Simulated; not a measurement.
This is a single-point calculation with a PAW code on SnS2 built on the 3R-MoS2 prototype; the level of theory is PBE. The cell was relaxed with r2SCAN+rVV10 and then strained (isotropic +3.62 % on every length), with the atoms relaxed again with r2SCAN+rVV10; k points keep the names of the unstrained zone.

```yaml
crystal:
  lattice:
    - [1.8543228096, 1.0705937733, 6.3012793273]
    - [-1.8543228096, 1.0705937733, 6.3012793273]
    - [0.0, -2.1411875466, 6.3012793273]
  atoms:
    - { symbol: Sn, position: [2.251e-06, 2.251e-06, 2.251e-06] }
    - { symbol: S, position: [0.4177580772, 0.4177580772, 0.4177580772] }
    - { symbol: S, position: [0.2489063385, 0.2489063385, 0.2489063385] }
kpoints:
  mp_grid: { grid: [8, 8, 8] }
  band_path:
    path:
      - [0.0, 0.0, 0.0]
      - [-0.5, -0.5, -0.5]
      - [-0.5, -0.185910904, -0.814089096]
      - [-0.185910904, 0.185910904, -0.5]
      - [0.0, 0.0, -0.5]
      - [0.0, 0.342955452, -0.342955452]
      - [-0.342955452, 0.0, -0.657044548]
      - [-0.5, 0.0, -0.5]
      - [0.0, 0.171477726, -0.171477726]
    npoints: 1
hamiltonian:
  xc: pbe
scf:
  occupations: { method: fermi_dirac, width: 0.02 }
  n_extra_bands: 4
output:
  forces: true
  stress: true
  eigenvalues: true
```

In the abridged output below, numbers in square brackets stand for lines, or ends of lines, that were taken out.
```
Functional definition: PBE
Crystal: 3 atoms, lattice volume = 75.057 Å³
Basis set: ecut = 420 eV, 1479 PW (Γ), FFT grids on a1−a3, a2−a3, a3
Bands: 17, of which v1, the nominal top of the filled ones, is band 13 counted from 1 (12 counted from 0)
Symmetry: 6 space group operations
Space group: R3m (ITA 160)
k-points: 65 of 512 (time reversal used)
SCF 1 converged in 7 iterations: F = -7828.587117 eV  dr2 = 4.67e-8
NSCF: frozen V_eff on 9 k-points
Free energy (F): -7828.587117 eV
Internal energy: -7828.587073 eV  (E = F + TS)
E sigma→0 (E₀):  -7828.587095 eV
Entropy (-TS):   -0.000044 eV (-0.015 meV/atom)
[1]
--- Forces (eV/Å), atoms counted from 1 ---
  atom   1  Sn      0.00000      0.00000    -0.00014
  atom   2  S       0.00000      0.00000      0.17341
  atom   3  S       0.00000      0.00000    -0.17323
--- Stress (GPa, compression-positive) ---
[2]
--- Band table (eV; the first three rows and the last of 65) ---
[3]
```

The rows of the band table are 0: (0, 0, 0) = Γ, 1: (0, 0, 1/8), 2: (0, 0, 1/4), 64: (-1/2, -1/2, -1/2) = T.

Question: Give the withheld lines. They hold the Fermi energy and the band table, the stress.

Answer:
```
[1]
Fermi energy:    5.944260 eV
[2]
       -3.367962       0.000000       0.000000
        0.000000      -3.367962       0.000000
        0.000000       0.000000       1.285452
  P = ⅓ Tr σ = -1.8168 GPa (-18.168 kbar)
[3]
  k-point 0: bands = […, -0.4025, 4.7195, 4.7195, 5.2832, 5.4473, 5.4473, 6.0030, 10.1703, 10.3806, 10.3806]
  k-point 1: bands = […, -0.3573, 3.5043, 4.4738, 4.5180, 5.3469, 5.6275, 6.9094, 9.8046, 10.6812, 10.6896]
  k-point 2: bands = […, -0.4540, 2.2073, 3.3419, 3.9737, 5.1204, 5.6970, 7.1078, 9.1776, 11.0052, 11.2038]
  k-point 64: bands = […, 0.2730, 3.7887, 4.6391, 4.6391, 5.5643, 5.5643, 6.9230, 9.7988, 10.3230, 10.3230]
```
Only the leading digits can be foreseen; the rest is this run's record.

Command: `dft run input.yaml --threads 4 --pin off --max-ram 3686MiB --backend cpu --events-out ev --progress --plain --runs-dir out`.

Simulation only: spin-unpolarised, and no claim that this is the phase found in nature.

Spin-orbit coupling is left out, which matters wherever the heavy atoms make up the band edges.

The PBE single point behind this (3 atoms in its input) took 3.8 s on 4 threads (processor not recorded). The program was a development build.
